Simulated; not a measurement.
All numbers below come from an electronic-structure code, DFT PBE, scalar-relativistic, plane waves, PAW. Settings: cutoff 420 eV, Γ-centred meshes spaced at most about 0.3 Å⁻¹, and about 0.25 Å⁻¹ or finer for metals (2π included), Gaussian smearing. No spin polarisation.

All energies are static (0 K, no zero-point motion).

Compare these two cells of Zr2F3, each relaxed at this level.

1.

```yaml
crystal:
  lattice:
    - [2.92762, 1.69026, 2.34662]
    - [-2.92762, 1.69026, 2.34662]
    - [0.00000, -3.38053, 2.34662]
  atoms:
    - { symbol: Zr, position: [0.26918, 0.26918, 0.26918] }
    - { symbol: Zr, position: [0.73082, 0.73082, 0.73082] }
    - { symbol: F, position: [0.00000, 0.24975, 0.75025] }
    - { symbol: F, position: [0.75025, 0.00000, 0.24975] }
    - { symbol: F, position: [0.24975, 0.75025, 0.00000] }
```

2.

```yaml
crystal:
  lattice:
    - [2.98057, 0.00000, 0.00000]
    - [0.00000, 5.03533, 0.00000]
    - [0.00000, 0.00000, 7.61520]
  atoms:
    - { symbol: Zr, position: [0.50000, 0.00000, 0.77486] }
    - { symbol: Zr, position: [0.50000, 0.00000, 0.22514] }
    - { symbol: F, position: [0.50000, 0.75404, 0.00000] }
    - { symbol: F, position: [0.50000, 0.24596, 0.00000] }
    - { symbol: F, position: [0.50000, 0.00000, 0.50000] }
```

Question: Which is lower in energy, and by how much?

Answer: Cell 1 is lower, by 68 meV/atom. Cell 1 has space group R32 (No. 155), 13.9 Å³/atom and no gap on its mesh; cell 2 has space group Pmmm (No. 47), 22.9 Å³/atom and no gap. Counting F atoms around Zr (those within 1.25 times the shortest such distance or 1.15 times the sum of covalent radii, 1.27 where that leaves under three), cell 1 has Zr 6 and cell 2 has Zr 3. Both come from invented guesses. The lowest form computed isn't among them: it has space group P-3m1 (No. 164), 15.4 Å³/atom and lies 168 meV/atom below the best shown.

Weakly bound directions are ill-defined at this level, which has no dispersion term (Pmmm), and this can change margins and order among such cells. In R32, Pmmm an odd number of electrons in the primitive cell allows no gap without spin; a larger cell or a magnetic state could open one. A magnetic state wasn't ruled out in cells without spin, among them R32, Pmmm. Cells relaxed within their symmetry can be saddle points. Some structure types and database cells were kept out of the candidates from the start, so a known form may be missing.
